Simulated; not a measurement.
All numbers below come from DFT PBE, scalar-relativistic, plane waves, PAW. Settings: cutoff 420 eV, Γ-centred meshes spaced at most about 0.3 Å⁻¹, and about 0.25 Å⁻¹ or finer for metals (2π included), Gaussian smearing. No spin polarisation.

All energies are static (0 K, no zero-point motion).

Question: Order these relaxed structures of Ca₂Ge₃N by energy, lowest first, with the energy over the lowest of them.
A. Space group P-4m2 (No. 115), tetragonal, a = 4.145 Å, c = 10.390 Å. Ca is surrounded by 2 Ge at 2.97 Å and 1 Ge at 3.34 Å; Ge on a site of symmetry -4m2 has 4 Ge at 2.40 Å, 4 N at 2.93 Å and 2 Ca at 3.34 Å; around Ge on a site of symmetry 2mm lie 2 Ge at 2.40 Å, 2 N at 2.40 Å and 2 Ca at 2.97 Å; around N lie 4 Ge at 2.40 Å and 4 Ge at 2.93 Å.
B. Space group P6/mmm (No. 191), hexagonal, a = 5.053 Å, c = 5.832 Å. Ca has 3 Ca at 2.92 Å, 3 N at 2.92 Å and 6 Ge at 3.26 Å; around Ge lie 4 Ge at 2.53 Å and 4 Ca at 3.26 Å; N is surrounded by 6 Ca at 2.92 Å.
C. Space group P-3m1 (No. 164), trigonal, a = 3.539 Å, c = 11.354 Å. Ca is surrounded by 3 N at 2.40 Å, 3 Ca at 3.24 Å and 3 Ge at 3.36 Å; around Ge on a site of symmetry 3m lie 3 Ge at 2.69 Å; around Ge on a site of symmetry -3m lie 6 Ge at 2.69 Å; N has 6 Ca at 2.40 Å.
D. Space group P-6m2 (No. 187), hexagonal, a = 4.153 Å, c = 8.249 Å. Around Ca lie 3 Ge at 3.06 Å, 3 N at 3.06 Å and 6 Ge at 3.27 Å; around Ge on its first site lie 3 Ge at 2.40 Å and 6 Ca at 3.27 Å; Ge on its second site has 3 N at 2.40 Å and 6 Ca at 3.06 Å; around N lie 3 Ge at 2.40 Å and 6 Ca at 3.06 Å; 1 more site not described.

Answer: C (0 meV/atom), D (292 meV/atom), B (837 meV/atom), A (881 meV/atom). Counting Ge or N atoms around Ca (for each partner element, those within 1.25 times its shortest distance or 1.15 times the sum of covalent radii, where it is the nearest in units of that sum or under 1.3; a plus sign parts groups by distance over the sum of covalent radii): C has Ca 3+3; D has Ca 12; B has Ca 9; A has Ca 3. D holds Ge–Ge nets (shortest 2.40 Å); B holds Ge–Ge nets (shortest 2.53 Å); A holds Ge–Ge nets (shortest 2.40 Å) (bonds between like non-metal atoms; other contacts aren't counted). All come from invented guesses.

A magnetic state wasn't ruled out in cells without spin, among them P-3m1, P-6m2, P6/mmm, P-4m2. Cells relaxed within their symmetry can be saddle points. Some structure types and database cells were kept out of the candidates from the start, so a known form may be missing.
